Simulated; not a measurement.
## TaNO under strain: ¹⁷O NMR of the central transition

Cell: a structure deposited in the COD, relaxed with PBE at fixed cell and then changed (z stretched by 3 %, ions relaxed).

```yaml
crystal:
  lattice:
    - [6.49310, -1.94545, 0.00000]
    - [6.49310, 1.94545, 0.00000]
    - [-2.01263, 0.00000, 6.60971]
  atoms:
    - { symbol: Ta, position: [0.60398, 0.60398, 0.21613] }
    - { symbol: Ta, position: [0.39602, 0.39602, 0.78387] }
    - { symbol: Ta, position: [0.31232, 0.31232, 0.19503] }
    - { symbol: Ta, position: [0.68768, 0.68768, 0.80497] }
    - { symbol: N, position: [0.75810, 0.75810, 0.14557] }
    - { symbol: N, position: [0.24190, 0.24190, 0.85443] }
    - { symbol: N, position: [0.44607, 0.44607, 0.13436] }
    - { symbol: N, position: [0.55393, 0.55393, 0.86564] }
    - { symbol: O, position: [0.13387, 0.13387, 0.21505] }
    - { symbol: O, position: [0.86613, 0.86613, 0.78495] }
    - { symbol: O, position: [0.36016, 0.36016, 0.49079] }
    - { symbol: O, position: [0.63984, 0.63984, 0.50921] }
```

Atom numbers follow the list; atoms alike are taken as one site, whose name carries the number of the first.

Method: Kohn–Sham DFT, PBE, plane waves and PAW, scalar-relativistic, 420 eV cutoff, Γ-centred 8×8×5 k-points, Fermi–Dirac smearing 0.02 eV.

¹⁷O has I = 5/2 and Q = -25.58 mb (Pyykkö 2018); at 18.8 T its Larmor frequency is ν₀ = 108.6 MHz. Only the quadrupole interaction is simulated: positions count from each site's isotropic chemical shift, and J coupling is left out, as are shift anisotropy and dipolar coupling, which fast spinning averages.

Q: Give C_Q, η, the quadrupolar product P_Q = |C_Q|(1 + η²/3)^½, the second-order isotropic shift and the breadth of the pattern (fast magic-angle spinning) for each O site.

A: 

```
site                      first shell  C_Q (MHz)     η  P_Q (MHz)  δ_QIS (ppm)  breadth (kHz)
  O9              3 Ta at 1.98–2.36 Å      -1.48  0.96       1.69        -1.46          0.350
 O11  2 Ta at 1.94–1.96 Å, angle 176°      -1.35  0.25       1.36       -0.945          0.234
```

δ_QIS = −(ν_Q²/30ν₀²)[I(I+1) − 3/4](1 + η²/3) × 10⁶ ppm with ν_Q = 3|C_Q|/[2I(2I−1)]; it falls as 1/B₀² in ppm, and the breadth as 1/B₀ in kHz.

At O11 V_zz points along the line of its two bonds (within 2°).

Without spin–orbit coupling the gradients at and beside Ta can be off by some per cent, at some sites by more.

The run behind this (12 atoms in its input) took 64 s (wall time) on 4 threads of Intel Xeon 6975P-C (Granite Rapids), with a peak memory of 1.2 GiB. Command: `dft run input.yaml --threads 4 --pin off --max-ram 8192MiB --backend cpu --events-out ev --progress --plain --runs-dir out`. The host was shared, so the time is rough. The program was a development build.
